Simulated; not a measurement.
The calculation used DFT PBE, scalar-relativistic, plane waves, PAW. Settings: cutoff 420 eV, Γ-centred meshes spaced at most about 0.3 Å⁻¹, and about 0.25 Å⁻¹ or finer for metals (2π included), Gaussian smearing. No spin polarisation.

These are static total energies at zero pressure.

Compare these two cells of In2SnTe2, each relaxed at this level.

A.

```xyz
5
Lattice="3.2988 -2.7390 0.0000 3.2988 2.7390 0.0000 -0.2156 0.0000 8.8032" Properties=species:S:1:pos:R:3 pbc="T T T"
In    2.5818    0.0000    1.6472
In    3.8003    0.0000    7.1560
Sn    0.0000    0.0000    0.0000
Te    1.2087    0.0000    5.8673
Te    5.1735    0.0000    2.9359
```

B.

```xyz
5
Lattice="5.4178 0.0000 0.0000 -2.7089 4.6919 0.0000 0.0000 0.0000 6.3546" Properties=species:S:1:pos:R:3 pbc="T T T"
In    0.0000    3.1280    2.7484
In    2.7089    1.5640    2.7484
Sn    0.0000    0.0000    1.3321
Te    0.0000    3.1280    5.9127
Te    2.7089    1.5640    5.9127
```

Problem. Which form is favoured at zero pressure, and by what margin per atom?

Solution. A is lower, by 167 meV/atom. A has space group C2/m (No. 12), 31.8 Å³/atom and no gap on its mesh; B has space group P6mm (No. 183), 32.3 Å³/atom and no gap. Counting Te atoms around In and Sn (those within 1.25 times the shortest such distance or 1.15 times the sum of covalent radii; the shortest distance is added where it is long for a bond), A has In 3, Sn 2 and B has In 2, Sn 6 from 3.6 Å. In A, In has 1 Te at 2.89 Å, 1 Sn at 3.06 Å, 2 Te at 3.11 Å, 2 Sn at 3.28 Å and 1 In at 3.59 Å; Sn has 2 In at 3.06 Å, 2 Te at 3.26 Å and 4 In at 3.28 Å; Te is surrounded by 1 In at 2.89 Å, 2 In at 3.11 Å and 1 Sn at 3.26 Å. In B, In has 3 In at 3.13 Å, 2 Te at 3.16–3.19 Å and 3 Sn at 3.43 Å; Sn is surrounded by 6 In at 3.43 Å and 6 Te at 3.60 Å; Te has 3 Te at 3.13 Å, 2 In at 3.16–3.19 Å and 3 Sn at 3.60 Å. Both come from invented guesses. The lowest form computed isn't among them: it has space group P-3m1 (No. 164), 34.0 Å³/atom and lies 124 meV/atom below the best shown.

Weakly bound directions are ill-defined at this level, which has no dispersion term (C2/m), and this can change margins and order among such cells. These runs have no spin–orbit coupling, which can matter for Te. Cells relaxed within their symmetry can be saddle points. Some candidate types were left out of the draw beforehand, so a known form may be missing.
